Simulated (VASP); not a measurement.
# InP in VASP: one cell, several levels of theory, part 1 of 2

Zincblende InP is computed at one geometry. Runs: PBE, r2SCAN.

Code: VASP 6.6.1. PAW datasets, plane waves. The values are computed, spin-unpolarised, and not measurements.

**The experiment to reproduce.**

A printed reference work, data compilation reports, for a bulk crystal of InP at 1.6 K: band gap 1.4236 eV (direct).

How close the calculation comes is told below.

### Step 1. The cell

The cell comes from an earlier relaxation with r2SCAN in another program.

The symmetry is F-43m (No. 216, cubic); conventional cell a = 5.908 Å, 25.77 Å³ an atom. Around In lie 4 P at 2.56 Å; around P lie 4 In at 2.56 Å.

Structure file:

```
CELL_PARAMETERS angstrom
0.00000 2.95379 2.95379
2.95379 0.00000 2.95379
2.95379 2.95379 0.00000
ATOMIC_POSITIONS crystal
In 0.00000 0.00000 0.00000
P 0.25000 0.25000 0.25000
```

### Step 2. PBE

Input file INCAR:

```
ENCUT = 520.000000
SIGMA = 0.020000
EDIFF = 1.00e-07
GGA = PE
PREC = Accurate
IBRION = -1
ISIF = 2
ISMEAR = -1
NBANDS = 16
NELM = 120
NSW = 0
LASPH = .TRUE.
LCHARG = .FALSE.
LWAVE = .FALSE.
LREAL = .FALSE.
```

Input file KPOINTS:

```
KPOINTS created by Atomic Simulation Environment
0
Gamma
8 8 8
0 0 0
```

Input file KPOINTS_OPT:

```
special points
6
Reciprocal
0.0000000000 0.0000000000 0.0000000000 1
-0.5000000000 -0.5000000000 0.0000000000 1
-0.3750000000 -0.3750000000 0.2500000000 1
-0.3750000000 0.0000000000 0.3750000000 1
0.0000000000 0.0000000000 0.5000000000 1
-0.5000000000 -0.2500000000 0.2500000000 1
```

Input file POSCAR:

```
In P
 1.0000000000000000
    -0.0000000000000000    2.9537876469139692    2.9537876469139692
     2.9537876469139692    0.0000000000000000    2.9537876469139692
     2.9537876469139692    2.9537876469139692    0.0000000000000000
 In  P
   1   1
Cartesian
  0.0000000000000000  0.0000000000000000  0.0000000000000000
  1.4768938234569844  1.4768938234569844  1.4768938234569844
```

Potentials: the recommended PBE PAW datasets, 18 valence electrons in the neutral cell.

Command:

```bash
> mpirun -np 1 vasp_std
```

Printed to the terminal (iteration lines stand in OSZICAR):

```text
POSCAR found type information on POSCAR InP
 POSCAR found :  2 types and       2 ions
 LDA part: xc-table for (Slater+PW92), standard interpolation
 POSCAR, INCAR and KPOINTS ok, starting setup
 FFT: planning ... GRIDC
 FFT: planning ... GRID_SOFT
 FFT: planning ... GRID
 WAVECAR not read
 entering main loop
 Start KPOINTS_OPT (optional k-point list driver)
k-point batch [1-6\6]
```

OSZICAR:

```text
N       E                     dE             d eps       ncg     rms          rms(c)
DAV:   1     0.114153059817E+03    0.11415E+03   -0.83805E+03   928   0.125E+03
DAV:   2    -0.116735320098E+01   -0.11532E+03   -0.11014E+03  1064   0.304E+02
DAV:   3    -0.859834430308E+01   -0.74310E+01   -0.74033E+01  1208   0.744E+01
DAV:   4    -0.880253975287E+01   -0.20420E+00   -0.20415E+00  1208   0.136E+01
DAV:   5    -0.881168254625E+01   -0.91428E-02   -0.91427E-02  1392   0.239E+00    0.549E+00
DAV:   6    -0.842497968265E+01    0.38670E+00   -0.62217E-01  1464   0.126E+01    0.330E+00
DAV:   7    -0.839803666062E+01    0.26943E-01   -0.15372E-01  1352   0.303E+00    0.123E+00
DAV:   8    -0.839852346504E+01   -0.48680E-03   -0.14735E-02  1160   0.142E+00    0.305E-01
DAV:   9    -0.839917557699E+01   -0.65211E-03   -0.13223E-03  1152   0.393E-01    0.153E-01
DAV:  10    -0.839931666228E+01   -0.14109E-03   -0.22433E-04  1448   0.184E-01    0.102E-01
DAV:  11    -0.839939241564E+01   -0.75753E-04   -0.10761E-04  1080   0.851E-02    0.393E-02
DAV:  12    -0.839939214101E+01    0.27464E-06   -0.77722E-06  1152   0.313E-02    0.120E-02
DAV:  13    -0.839939254303E+01   -0.40202E-06   -0.13868E-06  1176   0.594E-03    0.997E-03
DAV:  14    -0.839939274764E+01   -0.20461E-06   -0.22383E-07  1168   0.451E-03    0.189E-03
DAV:  15    -0.839939276477E+01   -0.17129E-07   -0.91379E-09   872   0.798E-04
   1 F= -.83993928E+01 E0= -.83993928E+01  d E =-.200563E-08
       N       E                     dE             ncg
DAV:   1     0.129928261407E+04   -0.29671E+04      192
DAV:   2     0.636040595310E+03   -0.66324E+03      216
DAV:   3     0.594356015431E+03   -0.41685E+02      248
DAV:   4     0.593138542355E+03   -0.12175E+01      256
DAV:   5     0.593063411718E+03   -0.75131E-01      280
DAV:   6     0.593062465958E+03   -0.94576E-03      264
DAV:   7     0.593062421847E+03   -0.44111E-04      304
DAV:   8     0.593062421451E+03   -0.39663E-06      256
DAV:   9     0.593062421443E+03   -0.74283E-08      208
```

The lines after F= are the extra pass for the points of KPOINTS_OPT, at fixed density; their E is not a total energy.

OUTCAR, selected sections:

```text
k-points           NKPTS =     29   k-points in BZ     NKDIM =     29   number of bands    NBANDS=     16

   NELECT =      18.0000    total number of electrons

   dimension x,y,z NGX =    32 NGY =   32 NGZ =   32
   dimension x,y,z NGXF=    64 NGYF=   64 NGZF=   64

  energy-cutoff  :      520.00
  volume of cell :       51.54
      direct lattice vectors                 reciprocal lattice vectors
     0.000000000  2.953787647  2.953787647    -0.169274186  0.169274186  0.169274186
     2.953787647  0.000000000  2.953787647     0.169274186 -0.169274186  0.169274186
     2.953787647  2.953787647  0.000000000     0.169274186  0.169274186 -0.169274186

 k-points in reciprocal lattice and weights: KPOINTS created by Atomic Simulation Env
   0.00000000  0.00000000  0.00000000       0.002
   0.12500000  0.00000000  0.00000000       0.016
   0.25000000  0.00000000  0.00000000       0.016
   0.37500000  0.00000000  0.00000000       0.016
   0.50000000  0.00000000  0.00000000       0.008
   0.12500000  0.12500000  0.00000000       0.012
   0.25000000  0.12500000  0.00000000       0.047
   0.37500000  0.12500000  0.00000000       0.047
[... 21 more k-points ...]

 E-fermi :   5.2351

 k-point     1 :       0.0000    0.0000    0.0000
  band No.  band energies     occupation
      1      -9.2081      2.00000
      2      -9.2081      2.00000
      3      -9.2081      2.00000
      4      -9.0676      2.00000
      5      -9.0676      2.00000
      6      -6.4243      2.00000
      7       4.9330      2.00000
      8       4.9330      2.00000
      9       4.9330      2.00000
     10       5.5153      0.00000
     11       9.0246      0.00000
     12       9.0246      0.00000
     13       9.0246      0.00000
     14      13.4045      0.00000
     15      14.3441      0.00000
     16      14.3441      0.00000

 k-point     2 :       0.1250    0.0000    0.0000
  band No.  band energies     occupation
      1      -9.2252      2.00000
      2      -9.2012      2.00000
      3      -9.2012      2.00000
      4      -9.0675      2.00000
      5      -9.0675      2.00000
      6      -6.2526      2.00000
      7       3.3903      2.00000
      8       4.7545      2.00000
      9       4.7545      2.00000
     10       6.4931      0.00000
     11       9.1576      0.00000
     12       9.2936      0.00000
     13       9.2936      0.00000
     14      13.7209      0.00000
     15      13.7209      0.00000
     16      14.1792      0.00000

 k-point     3 :       0.2500    0.0000    0.0000
  band No.  band energies     occupation
      1      -9.2644      2.00000
      2      -9.1866      2.00000
      3      -9.1866      2.00000
      4      -9.0651      2.00000
      5      -9.0651      2.00000
      6      -5.7735      2.00000
      7       1.5384      2.00000
      8       4.3968      2.00000
      9       4.3968      2.00000
     10       6.6602      0.00000
     11       9.7097      0.00000
     12       9.7097      0.00000
     13      10.1874      0.00000
     14      13.4998      0.00000
     15      13.4998      0.00000
     16      14.0234      0.00000

 k-point     4 :       0.3750    0.0000    0.0000
  band No.  band energies     occupation
      1      -9.3015      2.00000
      2      -9.1755      2.00000
      3      -9.1755      2.00000
      4      -9.0589      2.00000
      5      -9.0589      2.00000
      6      -5.1362      2.00000
      7      -0.0010      2.00000
      8       4.1043      2.00000
      9       4.1043      2.00000
     10       6.4651      0.00000
     11       9.7840      0.00000
     12       9.7840      0.00000
     13      11.5216      0.00000
     14      13.8070      0.00000
     15      14.4073      0.00000
     16      14.4073      0.00000

 k-point     5 :       0.5000    0.0000    0.0000
  band No.  band energies     occupation
      1      -9.3163      2.00000
      2      -9.1722      2.00000
      3      -9.1722      2.00000
      4      -9.0551      2.00000
      5      -9.0551      2.00000
      6      -4.7773      2.00000
      7      -0.6720      2.00000
      8       3.9960      2.00000
      9       3.9960      2.00000
     10       6.3757      0.00000
     11       9.7410      0.00000
     12       9.7410      0.00000
     13      11.9858      0.00000
     14      14.3044      0.00000
     15      15.5187      0.00000
     16      15.5187      0.00000

 k-point     6 :       0.1250    0.1250    0.0000
  band No.  band energies     occupation
      1      -9.2379      2.00000
      2      -9.1945      2.00000
      3      -9.1945      2.00000
      4      -9.0731      2.00000
      5      -9.0629      2.00000
      6      -6.1958      2.00000
      7       3.3701      2.00000
      8       4.4383      2.00000
      9       4.4383      2.00000
     10       7.0137      0.00000
     11       8.3965      0.00000
     12       9.7332      0.00000
     13       9.7332      0.00000
     14      12.7353      0.00000
     15      14.4865      0.00000
     16      14.5787      0.00000

 k-point     7 :       0.2500    0.1250    0.0000
  band No.  band energies     occupation
      1      -9.2699      2.00000
      2      -9.1819      2.00000
      3      -9.1790      2.00000
      4      -9.0769      2.00000
      5      -9.0582      2.00000
      6      -5.8186      2.00000
      7       1.9851      2.00000
      8       4.0330      2.00000
      9       4.0458      2.00000
     10       7.4623      0.00000
     11       8.4940      0.00000
     12      10.2699      0.00000
     13      10.3238      0.00000
     14      12.4514      0.00000
     15      14.3712      0.00000
     16      15.2564      0.00000

 k-point     8 :       0.3750    0.1250    0.0000
  band No.  band energies     occupation
      1      -9.3022      2.00000
      2      -9.1724      2.00000
      3      -9.1664      2.00000
      4      -9.0737      2.00000
      5      -9.0535      2.00000
      6      -5.2196      2.00000
      7       0.4517      2.00000
      8       3.5621      2.00000
      9       3.7723      2.00000
     10       7.3231      0.00000
     11       9.2021      0.00000
     12      10.4611      0.00000
     13      10.7146      0.00000
     14      13.4937      0.00000
     15      14.8820      0.00000
     16      14.9595      0.00000

[... the tables of k-points 9 to 29 left out ...]

  Total        0.5157336      0.5157336      0.5157336     -0.0000000      0.0000000     -0.0000000
  in kB       16.0312788     16.0312788     16.0312788     -0.0000000      0.0000000     -0.0000000
  external PRESSURE =      16.0312788 kB  Pullay stress =       0.0000000 kB

 POSITION                                       TOTAL-FORCE (eV/Angst)
 -----------------------------------------------------------------------------------
      0.00000      0.00000      0.00000         0.000000      0.000000      0.000000
      1.47689      1.47689      1.47689        -0.000000     -0.000000     -0.000000
 -----------------------------------------------------------------------------------
    total drift:                               -0.000000     -0.000000     -0.000000

  FREE ENERGIE OF THE ION-ELECTRON SYSTEM (eV)
  ---------------------------------------------------
  free  energy   TOTEN  =        -8.3993927648 eV

  energy  without entropy=       -8.3993927628  energy(sigma->0) =       -8.39939276
```

Run time: 36 s. Hardware: 1 MPI rank of Intel Xeon Platinum 8488C, shared host; peak memory 0.19 GiB.

The levels at the points of KPOINTS_OPT are read from vasprun.xml.

Levels at the named points, in eV from the top of band v (v: the last filled band by count, c: the next):

```tsv
point	v−1	v	c	c+1
Γ	0.00	0.00	0.58	4.09
X	-2.24	-2.24	1.80	2.27
U	-3.19	-1.87	2.37	4.34
K	-3.19	-1.87	2.37	4.34
L	-0.94	-0.94	1.44	4.81
W	-2.85	-2.80	4.28	4.29
```

Gap with PBE: 0.58 eV, direct (Γ). The pressure is 1.60 GPa; the forces vanish within 0.01 eV/Å.

(Continued in part 2 of 2.)
